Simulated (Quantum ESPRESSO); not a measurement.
# Grüneisen parameters and expansion of SiO2 (P3_221), part 4 of 8

Wanted: mode Grüneisen parameters of SiO2 and a free-energy fit over volumes. The starting cell is a computed one from a database.

Quantum ESPRESSO 7.5; DFT PBE, scalar-relativistic, plane waves, GBRV ultrasoft pseudopotentials.

So far. Step 3 (Finding the static equilibrium): After the last step pw.x solved the final cell once more on a basis chosen for it, which moves the energy without moving the atoms. Step 4 (Self-consistent run): On a basis chosen for the relaxed cell the pressure is -0.059 GPa, small enough for phonons.

### 5. Born charges and dielectric tensor

In a polar crystal the Born charges and ε∞ give the long-range dipole term that a finite supercell misses. They are those of this k-mesh and were not tested on a denser one; where the gap is small they converge slowly, and the LO modes with them.

ph.in

```
phonons
&INPUTPH
  prefix = 'x'
  outdir = './tmp'
  fildyn = 'x.dyn'
  tr2_ph = 1.0d-18
  epsil  = .true.
/
0.000000000 0.000000000 0.000000000
```

scf.in

```
&CONTROL
  calculation = 'scf'
  prefix      = 'x'
  outdir      = './tmp'
  pseudo_dir  = './pseudo'
  tprnfor     = .true.
  tstress     = .true.
/
&SYSTEM
  ibrav       = 0
  nat         = 9
  ntyp        = 2
  ecutwfc     = 45.0
  ecutrho     = 270.0
  occupations = 'fixed'
  nbnd        = 26
/
&ELECTRONS
  conv_thr         = 1.0d-12
  mixing_beta      = 0.7
  electron_maxstep = 100
/
ATOMIC_SPECIES
 Si     28.0850  Si.upf
 O      15.9990  O.upf
CELL_PARAMETERS angstrom
     5.022046139    0.000000000    0.000000000
    -2.511023070    4.349219536    0.000000000
     0.000000000    0.000000000    5.510383090
ATOMIC_POSITIONS crystal
 Si     0.000000000   0.476408200   0.333333333
 Si     0.523591800   0.523591800   0.000000000
 Si     0.476408200   0.000000000   0.666666667
 O      0.158470751   0.744014942   0.538941212
 O      0.585544191   0.841529249   0.872274545
 O      0.255985058   0.414455809   0.205607878
 O      0.414455809   0.255985058   0.794392122
 O      0.841529249   0.585544191   0.127725455
 O      0.744014942   0.158470751   0.461058788
K_POINTS automatic
 6 6 4 0 0 0
```

Launch:

```console
$ OMP_NUM_THREADS=1 mpirun -n 8 ph.x -nk 8 -in ph.in > ph.out
```

Log:

```text
[banner, memory and clock lines left out]
Program PHONON v.7.5

     ./tmp/x.save/

     IMPORTANT: XC functional enforced from input :
     Exchange-correlation= PBE
                           (   1   4   3   4   0   0   0)
     Any further DFT definition will be discarded
     Please, verify this is what you really want

     G-vector sticks info

     Check: negative core charge=   -0.000002
     Reading collected, re-writing distributed wavefunctions in ./tmp/

     Number and degeneracy of irreps per q-point
       N         xq(1)         xq(2)         xq(3)   N irreps
       1   0.000000000   0.000000000   0.000000000      18
        1   1   1   1   1   1   1   1   1   2   2   2   2   2   2   2   2   2

     Calculation of q =    0.0000000   0.0000000   0.0000000

     phonons

     bravais-lattice index     =            0
     lattice parameter (alat)  =       9.4903  a.u.
     unit-cell volume          =     812.2139 (a.u.)^3
     number of atoms/cell      =            9
     number of atomic types    =            2
     kinetic-energy cut-off    =      45.0000  Ry
     charge density cut-off    =     270.0000  Ry
     convergence threshold     =      1.0E-18
     beta                      =       0.7000
     number of iterations used =            4
     Exchange-correlation= PBE
                           (   1   4   3   4   0   0   0)

     celldm(1)=    9.49029  celldm(2)=    0.00000  celldm(3)=    0.00000
     celldm(4)=    0.00000  celldm(5)=    0.00000  celldm(6)=    0.00000

     crystal axes: (cart. coord. in units of alat)
               a(1) = (  1.0000  0.0000  0.0000 )
               a(2) = ( -0.5000  0.8660  0.0000 )
               a(3) = (  0.0000  0.0000  1.0972 )

     reciprocal axes: (cart. coord. in units 2 pi/alat)
               b(1) = (  1.0000  0.5774 -0.0000 )
               b(2) = (  0.0000  1.1547  0.0000 )
               b(3) = (  0.0000 -0.0000  0.9114 )

     Atoms inside the unit cell:

     Cartesian axes

     site n.  atom      mass           positions (alat units)
        1  Si     28.0850   tau(    1) = (   -0.23820    0.41258    0.36575  )
        2  Si     28.0850   tau(    2) = (    0.26180    0.45344    0.00000  )
        3  Si     28.0850   tau(    3) = (    0.47641    0.00000    0.73149  )
        4  O      15.9990   tau(    4) = (   -0.21354    0.64434    0.59135  )
        5  O      15.9990   tau(    5) = (    0.16478    0.72879    0.95709  )
        6  O      15.9990   tau(    6) = (    0.04876    0.35893    0.22560  )
        7  O      15.9990   tau(    7) = (    0.28646    0.22169    0.87164  )
        8  O      15.9990   tau(    8) = (    0.54876    0.50710    0.14015  )
        9  O      15.9990   tau(    9) = (    0.66478    0.13724    0.50589  )

     Computing dynamical matrix for
                    q = (   0.0000000   0.0000000   0.0000000 )

      7 Sym.Ops. (with q -> -q+G )

     G cutoff =  615.9751  (  60781 G-vectors)     FFT grid: ( 50, 50, 60)
     G cutoff =  410.6501  (  33135 G-vectors)  smooth grid: ( 45, 45, 45)
     number of k points=    24
                       cart. coord. in units 2pi/alat
        k(    1) = (   0.0000000   0.0000000   0.0000000), wk =   0.0138889
        k(    2) = (   0.0000000   0.0000000   0.2278447), wk =   0.0277778
        k(    3) = (   0.0000000   0.0000000  -0.4556894), wk =   0.0138889
        k(    4) = (   0.0000000   0.1924501   0.0000000), wk =   0.0833333
        k(    5) = (   0.0000000   0.1924501   0.2278447), wk =   0.0833333
        k(    6) = (   0.0000000   0.1924501  -0.4556894), wk =   0.0833333
        k(    7) = (   0.0000000   0.3849002   0.0000000), wk =   0.0833333
        k(    8) = (   0.0000000   0.3849002   0.2278447), wk =   0.0833333
        k(    9) = (   0.0000000   0.3849002  -0.4556894), wk =   0.0833333
        k(   10) = (   0.0000000  -0.5773503   0.0000000), wk =   0.0416667
        k(   11) = (   0.0000000  -0.5773503   0.2278447), wk =   0.0833333
        k(   12) = (   0.0000000  -0.5773503  -0.4556894), wk =   0.0416667
        k(   13) = (   0.1666667   0.2886751   0.0000000), wk =   0.0833333
        k(   14) = (   0.1666667   0.2886751   0.2278447), wk =   0.1666667
        k(   15) = (   0.1666667   0.2886751  -0.4556894), wk =   0.0833333
        k(   16) = (   0.1666667   0.4811252   0.0000000), wk =   0.1666667
        k(   17) = (   0.1666667   0.4811252   0.2278447), wk =   0.1666667
        k(   18) = (   0.1666667   0.4811252  -0.4556894), wk =   0.1666667
        k(   19) = (   0.3333333   0.5773503   0.0000000), wk =   0.0277778
        k(   20) = (   0.3333333   0.5773503   0.2278447), wk =   0.0555556
        k(   21) = (   0.3333333   0.5773503  -0.4556894), wk =   0.0277778
        k(   22) = (   0.0000000   0.1924501  -0.2278447), wk =   0.0833333
        k(   23) = (   0.0000000   0.3849002  -0.2278447), wk =   0.0833333
        k(   24) = (  -0.1666667   0.4811252  -0.2278447), wk =   0.1666667

     PseudoPot. # 1 for Si read from file:
     ./pseudo/Si.upf
     Pseudo is Ultrasoft + core correction, Zval =  4.0
     Using radial grid of  899 points,  6 beta functions with:
                l(1) =   0
                l(2) =   0
                l(3) =   1
                l(4) =   1
                l(5) =   2
                l(6) =   2
     Q(r) pseudized with  8 coefficients,  rinner =    0.900   0.900   0.900
                                                       0.900   0.900

     PseudoPot. # 2 for O  read from file:
     ./pseudo/O.upf
     Pseudo is Ultrasoft + core correction, Zval =  6.0
     Using radial grid of  737 points,  5 beta functions with:
                l(1) =   0
                l(2) =   0
                l(3) =   1
                l(4) =   1
                l(5) =   2
     Q(r) pseudized with  8 coefficients,  rinner =    0.900   0.900   0.900
                                                       0.900   0.900

     Mode symmetry, D_3 (32)    point group:

     Electric field:
     Dielectric constant
     Born effective charges as d Force / d E

     Atomic displacements:
     There are   18 irreducible representations

     Representation     1      1 modes -  To be done

     Representation     2      1 modes -  To be done

     Representation     3      1 modes -  To be done

     Representation     4      1 modes -  To be done

     Representation     5      1 modes -  To be done

     Representation     6      1 modes -  To be done

     Representation     7      1 modes -  To be done

     Representation     8      1 modes -  To be done

     Representation     9      1 modes -  To be done

     Representation    10      2 modes -  To be done

     Representation    11      2 modes -  To be done

[...]
thresh= 5.199E-10 alpha_mix =  0.700 |ddv_scf|^2 =  1.477E-18

      thresh= 1.215E-10 alpha_mix =  0.700 |ddv_scf|^2 =  1.698E-19

     End of self-consistent calculation

     Convergence has been achieved

     Number of q in the star =    1
     List of q in the star:
          1   0.000000000   0.000000000   0.000000000

          Dielectric constant in cartesian axis

          (       2.422066820       0.000000000       0.000000000 )
          (       0.000000000       2.422066819       0.000000000 )
          (       0.000000000       0.000000000       2.450726553 )

          Effective charges (d Force / dE) in cartesian axis without acoustic sum rule applied (asr)

           atom    1  Si    Mean Z*:        3.41573
      Ex  (        3.55586        0.30561        0.23674 )
      Ey  (        0.30561        3.20297        0.13668 )
      Ez  (       -0.20287       -0.11713        3.48836 )
           atom    2  Si    Mean Z*:        3.41573
      Ex  (        3.55586       -0.30561       -0.23674 )
      Ey  (       -0.30561        3.20297        0.13668 )
      Ez  (        0.20287       -0.11713        3.48836 )
           atom    3  Si    Mean Z*:        3.41573
      Ex  (        3.02653       -0.00000        0.00000 )
      Ey  (       -0.00000        3.73230       -0.27336 )
      Ez  (       -0.00000        0.23425        3.48836 )
           atom    4  O     Mean Z*:       -1.70990
      Ex  (       -1.32755       -0.56044       -0.38826 )
      Ey  (       -0.51430       -2.05588       -0.77821 )
      Ez  (       -0.33791       -0.81237       -1.74626 )
           atom    5  O     Mean Z*:       -1.70990
      Ex  (       -1.40842        0.56099       -0.47982 )
      Ey  (        0.60713       -1.97501        0.72534 )
      Ez  (       -0.53458        0.69882       -1.74626 )
           atom    6  O     Mean Z*:       -1.70990
      Ex  (       -2.33917       -0.06976        0.86808 )
      Ey  (       -0.02362       -1.04426        0.05286 )
      Ez  (        0.87248        0.11355       -1.74626 )
           atom    7  O     Mean Z*:       -1.70990
      Ex  (       -1.32755        0.56044        0.38826 )
      Ey  (        0.51430       -2.05588       -0.77821 )
      Ez  (        0.33791       -0.81237       -1.74626 )
           atom    8  O     Mean Z*:       -1.70990
      Ex  (       -2.33917        0.06976       -0.86808 )
      Ey  (        0.02362       -1.04426        0.05286 )
      Ez  (       -0.87248        0.11355       -1.74626 )
           atom    9  O     Mean Z*:       -1.70990
      Ex  (       -1.40842       -0.56099        0.47982 )
      Ey  (       -0.60713       -1.97501        0.72534 )
      Ez  (        0.53458        0.69882       -1.74626 )

          Effective charges Sum: Mean:       -0.01219
             -0.01204       -0.00000       -0.00000
             -0.00000       -0.01204       -0.00000
              0.00000       -0.00000       -0.01250

          Effective charges (d Force / dE) in cartesian axis with asr applied:
           atom    1  Si    Mean Z*:        3.41709
      E*x (        3.55720        0.30561        0.23674 )
      E*y (        0.30561        3.20431        0.13668 )
      E*z (       -0.20287       -0.11713        3.48975 )
           atom    2  Si    Mean Z*:        3.41709
      E*x (        3.55720       -0.30561       -0.23674 )
      E*y (       -0.30561        3.20431        0.13668 )
      E*z (        0.20287       -0.11713        3.48975 )
           atom    3  Si    Mean Z*:        3.41709
      E*x (        3.02787        0.00000       -0.00000 )
      E*y (        0.00000        3.73364       -0.27336 )
      E*z (        0.00000        0.23425        3.48975 )
           atom    4  O     Mean Z*:       -1.70854
      E*x (       -1.32622       -0.56044       -0.38826 )
      E*y (       -0.51430       -2.05454       -0.77821 )
      E*z (       -0.33791       -0.81237       -1.74487 )
           atom    5  O     Mean Z*:       -1.70854
      E*x (       -1.40708        0.56099       -0.47982 )
      E*y (        0.60713       -1.97367        0.72534 )
      E*z (       -0.53458        0.69882       -1.74487 )
           atom    6  O     Mean Z*:       -1.70854
      E*x (       -2.33783       -0.06976        0.86808 )
      E*y (       -0.02362       -1.04292        0.05286 )
      E*z (        0.87248        0.11355       -1.74487 )
           atom    7  O     Mean Z*:       -1.70854
      E*x (       -1.32622        0.56044        0.38826 )
      E*y (        0.51430       -2.05454       -0.77821 )
      E*z (        0.33791       -0.81237       -1.74487 )
           atom    8  O     Mean Z*:       -1.70854
      E*x (       -2.33783        0.06976       -0.86808 )
      E*y (        0.02362       -1.04292        0.05286 )
      E*z (       -0.87248        0.11355       -1.74487 )
           atom    9  O     Mean Z*:       -1.70854
      E*x (       -1.40708       -0.56099        0.47982 )
      E*y (       -0.60713       -1.97367        0.72534 )
      E*z (        0.53458        0.69882       -1.74487 )

     Diagonalizing the dynamical matrix

     q = (    0.000000000   0.000000000   0.000000000 )

 **************************************************************************
     freq (    1) =      -0.117048 [THz] =      -3.904299 [cm-1]
     freq (    2) =       0.177296 [THz] =       5.913960 [cm-1]
     freq (    3) =       0.177296 [THz] =       5.913960 [cm-1]
     freq (    4) =       3.422404 [THz] =     114.159105 [cm-1]
     freq (    5) =       3.422404 [THz] =     114.159105 [cm-1]
     freq (    6) =       4.870797 [THz] =     162.472291 [cm-1]
     freq (    7) =       7.380172 [THz] =     246.176026 [cm-1]
     freq (    8) =       7.380172 [THz] =     246.176026 [cm-1]
     freq (    9) =      10.178069 [THz] =     339.503836 [cm-1]
     freq (   10) =      10.486556 [THz] =     349.793848 [cm-1]
     freq (   11) =      11.189818 [THz] =     373.252144 [cm-1]
     freq (   12) =      11.189818 [THz] =     373.252144 [cm-1]
     freq (   13) =      12.445752 [THz] =     415.145613 [cm-1]
     freq (   14) =      12.445752 [THz] =     415.145613 [cm-1]
     freq (   15) =      12.967615 [THz] =     432.553074 [cm-1]
     freq (   16) =      13.618720 [THz] =     454.271602 [cm-1]
[...]
freq (   20) =      22.827112 [THz] =     761.430494 [cm-1]
     freq (   21) =      22.827112 [THz] =     761.430494 [cm-1]
     freq (   22) =      30.887246 [THz] =    1030.287631 [cm-1]
     freq (   23) =      30.887246 [THz] =    1030.287631 [cm-1]
     freq (   24) =      31.054864 [THz] =    1035.878760 [cm-1]
     freq (   25) =      31.423579 [THz] =    1048.177766 [cm-1]
     freq (   26) =      33.963916 [THz] =    1132.914293 [cm-1]
     freq (   27) =      33.963916 [THz] =    1132.914293 [cm-1]
 **************************************************************************

     Mode symmetry, D_3 (32)    point group:

     freq (   1-   1) =         -3.9  [cm-1]   --> A_2             I
     freq (   2-   3) =          5.9  [cm-1]   --> E               I+R
     freq (   4-   5) =        114.2  [cm-1]   --> E               I+R
     freq (   6-   6) =        162.5  [cm-1]   --> A_1             R
     freq (   7-   8) =        246.2  [cm-1]   --> E               I+R
     freq (   9-   9) =        339.5  [cm-1]   --> A_1             R
     freq (  10-  10) =        349.8  [cm-1]   --> A_2             I
     freq (  11-  12) =        373.3  [cm-1]   --> E               I+R
     freq (  13-  14) =        415.1  [cm-1]   --> E               I+R
     freq (  15-  15) =        432.6  [cm-1]   --> A_1             R
     freq (  16-  16) =        454.3  [cm-1]   --> A_2             I
     freq (  17-  18) =        662.1  [cm-1]   --> E               I+R
     freq (  19-  19) =        748.6  [cm-1]   --> A_2             I
     freq (  20-  21) =        761.4  [cm-1]   --> E               I+R
     freq (  22-  23) =       1030.3  [cm-1]   --> E               I+R
     freq (  24-  24) =       1035.9  [cm-1]   --> A_2             I
     freq (  25-  25) =       1048.2  [cm-1]   --> A_1             R
     freq (  26-  27) =       1132.9  [cm-1]   --> E               I+R
```

Run time: 17 min. Hardware: 8 MPI ranks of Arm Neoverse V2, shared host.

ε∞:

```
2.42 0.00 0.00
0.00 2.42 0.00
0.00 0.00 2.45
```

Born charge (rows field, columns displacement), before the sum rule (e), principal values of the symmetric part by kind of site:

```csv
atom,atoms with these values,low,middle,high,mean
Si1,3,3.03,3.49,3.73,3.42
O4,6,-2.97,-1.14,-1.02,-1.71
```

In full for O4:

```
-1.33 -0.56 -0.39
-0.51 -2.06 -0.78
-0.34 -0.81 -1.75
```

The Born charges sum to zero within 0.012 e; the rest is removed before use. Acoustic frequencies in this log differ from zero by the error of the sum rule, which ph.x does not impose.

(Part 4 of 8 ends here.)

[Logs are printed without paths, hosts, clocks, repeated set-up lines and the standing remarks that a program may print on its own settings, such as how far it seeks lower states.]

[Hosts, paths, dates, database ids (printed as entryN), source tags and the programs' standing remarks are cut or masked in the printed files.]

[A step with changed settings may run another functional than the one named; its input shows which.]

[Of the runs on displaced cells, only some may be shown.]
